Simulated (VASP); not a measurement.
# Ca: training a machine-learned force field on the fly

Ca, Fm-3m (no. 225), 16 atoms in the cell. PBE, on-the-fly training of a machine-learned force field; PAW potentials Ca_pv (PBE set).

Ensemble: NpT.

## Input

INCAR.step1:
```
SYSTEM = Ca
ALGO = Fast
EDIFF = 1E-5
ENCUT = 260
GGA = PE
IBRION = 0
ISIF = 3
ISMEAR = -1
ISYM = 0
KPAR = 4
LANGEVIN_GAMMA = 10
LANGEVIN_GAMMA_L = 10
LASPH = .True.
LCHARG = .False.
LREAL = Auto
LWAVE = .False.
MDALGO = 3
ML_LMLFF = .True.
ML_MODE = train
NCORE = 2
NELM = 60
NSW = 3000
PMASS = 100
POTIM = 2.0
PREC = Normal
RANDOM_SEED = 550781 0 0
SIGMA = 0.086
TEBEG = 300
TEEND = 1303
```

INCAR.step2, as INCAR.step1 but for:
```
- NSW = 3000
- TEBEG = 300
- TEEND = 1303
+ NSW = 1500
+ TEBEG = 2118
+ TEEND = 2118
```

INCAR.step3, as INCAR.step2 but for:
```
- NSW = 1500
- TEEND = 2118
+ NSW = 3000
+ TEEND = 1059
```

INCAR.step4:
```
SYSTEM = Ca
ALGO = Fast
EDIFF = 1E-5
ENCUT = 260
GGA = PE
ISMEAR = -1
ISYM = 0
KPAR = 4
LASPH = .True.
LCHARG = .False.
LREAL = Auto
LWAVE = .False.
ML_LMLFF = .True.
ML_MODE = refit
NCORE = 2
NELM = 60
PREC = Normal
SIGMA = 0.086
```

KPOINTS:
```
k-points
0
Monkhorst-Pack
  2 2 2
```

ICONST:
```
LA 1 2 0
LA 1 3 0
LA 2 3 0
LR 1 0
LR 2 0
LR 3 0
S 1 0 0 0 0 0 0
S 0 1 0 0 0 0 0
S 0 0 1 0 0 0 0
S 0 0 0 1 -1 0 0
S 0 0 0 2 0 -1 0
```

POSCAR.step1:
```
Ca
1.0
    0.0000000000      5.5884000000      5.5884000000
    5.5884000000      0.0000000000      5.5884000000
   11.1768000000     11.1768000000      0.0000000000
Ca
16
Direct
    0.0000000000      0.0000000000      0.0000000000
    0.0000000000      0.0000000000      0.2500000000
    0.0000000000      0.0000000000      0.5000000000
    0.0000000000      0.0000000000      0.7500000000
    0.0000000000      0.5000000000      0.0000000000
    0.0000000000      0.5000000000      0.2500000000
    0.0000000000      0.5000000000      0.5000000000
    0.0000000000      0.5000000000      0.7500000000
    0.5000000000      0.0000000000      0.0000000000
    0.5000000000      0.0000000000      0.2500000000
    0.5000000000      0.0000000000      0.5000000000
    0.5000000000      0.0000000000      0.7500000000
    0.5000000000      0.5000000000      0.0000000000
    0.5000000000      0.5000000000      0.2500000000
    0.5000000000      0.5000000000      0.5000000000
    0.5000000000      0.5000000000      0.7500000000
```

Commands (each step's output is kept before the next begins):
```
cat potpaw_PBE.64/Ca_pv/POTCAR > POTCAR
cp INCAR.step1 INCAR
cp POSCAR.step1 POSCAR
mpirun -np 8 vasp_std > vasp.out
cp ML_ABN ../ML_AB1
cp ML_ABN ML_AB
cp INCAR.step2 INCAR
mpirun -np 8 vasp_std > vasp.out
cp ML_ABN ../ML_AB1
cp CONTCAR POSCAR
cp ML_ABN ML_AB
cp INCAR.step3 INCAR
mpirun -np 8 vasp_std > vasp.out
cp ML_ABN ../ML_AB1
cp ML_FFN ../ML_FFB
cp ML_ABN ML_AB
cp INCAR.step4 INCAR
mpirun -np 8 vasp_std > vasp.out
cp ML_FFN ../ML_FF
```

## Result

- Force error on the training data (eV/Å): 0.0216
- Energy error on the training data (eV/atom): 0.00249
- Steps with first-principles forces: 269
- Steps in all: 7500

Stages of the training:

| From (K) | To (K) | Steps | With first-principles forces | Force error (eV/Å) |
|---|---|---|---|---|
| 300 | 1303 | 3000 | 112 | 0.0115 |
| 2118 | 2118 | 1500 | 99 | 0.0209 |
| 2118 | 1059 | 3000 | 58 | 0.0223 |

ICONST holds the cell's shape from the second stage on; the first runs without it.

The force field was trained in 7500 steps, 269 of them with a first-principles calculation.

VASP 6.6.1 took 4193 s on 8 cores (Intel Xeon 6975P-C (Granite Rapids)), a shared host.
